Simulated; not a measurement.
**Forms of SnGe2P2: one energy to predict**

Method: DFT PBE, scalar-relativistic, plane waves, PAW. Settings: cutoff 420 eV, Γ-centred meshes spaced at most about 0.3 Å⁻¹, and about 0.25 Å⁻¹ or finer for metals (2π included), Gaussian smearing. No spin polarisation.

Temperature and zero-point effects are left out. Rows are sorted by volume; energies count from the lowest form computed. Coordination counts P atoms around Ge and Sn (those within 1.25 times the shortest such distance or 1.15 times the sum of covalent radii, 1.27 where that leaves under three; the shortest distance is added where it exceeds 1.18 times the sum of covalent radii; a slash parts the counts of unlike sites).

```csv
row,form,source,atoms,coordination,V (Å³/atom),gap on mesh (eV),ΔE (meV/atom)
1,I4/mmm,invented,5,"Sn 8 from 3.2 Å, Ge 4",20.1,0,0
2,"ThCr2Si2 type, I4/mmm",invented,5,"Sn 8 from 3.4 Å, Ge 4",22.1,0,132
3,P-3m1,invented,5,"Sn 6 from 3.0 Å, Ge 4",22.5,0,34
4,P4/mmm,invented,5,"Sn 8, Ge 1",23.4,0,?
5,P4_2/mmc,invented,10,"Sn 8 from 3.5 Å, Ge 2/8 from 3.5 Å",24.8,0,719
6,I4/mmm,invented,5,"Sn 8 from 3.7 Å, Ge 2",29.9,0,625
```

The cell of row 4:

```yaml
crystal:
  lattice:
    - [3.24194, 0.00000, 0.00000]
    - [0.00000, 3.24194, 0.00000]
    - [0.00000, 0.00000, 11.12799]
  atoms:
    - { symbol: Sn, position: [0.50000, 0.50000, 0.00000] }
    - { symbol: Ge, position: [0.00000, 0.00000, 0.36268] }
    - { symbol: Ge, position: [0.00000, 0.00000, 0.63733] }
    - { symbol: P, position: [0.00000, 0.00000, 0.85127] }
    - { symbol: P, position: [0.00000, 0.00000, 0.14873] }
```

Question: How far above the lowest form does the open row lie?

Answer: 0.36 eV/atom, which puts it above row 2 and below row 6. The shortest distance is 2.38 Å (Ge–P) in row 4 and 2.56 Å (Ge–P) in the lowest form (row 1). The lowest form (row 1) holds Ge–Ge pairs (shortest 2.60 Å); in row 4 the shortest Ge–Ge distance is 3.06 Å.

An observed structure of this formula, if there is one, may be missing.

No dispersion correction is applied, so the spacing and binding between layers, chains or molecules are poorly described (P4/mmm), and this can change margins and order among such cells. The zero gap of P-3m1, I4/mmm at 22.1 Å³/atom, P4/mmm, I4/mmm at 29.9 Å³/atom may come from the functional, which often closes small gaps. Cells relaxed within their symmetry can be saddle points. Some types were kept out of the candidates beforehand, so the set may lack a known form.
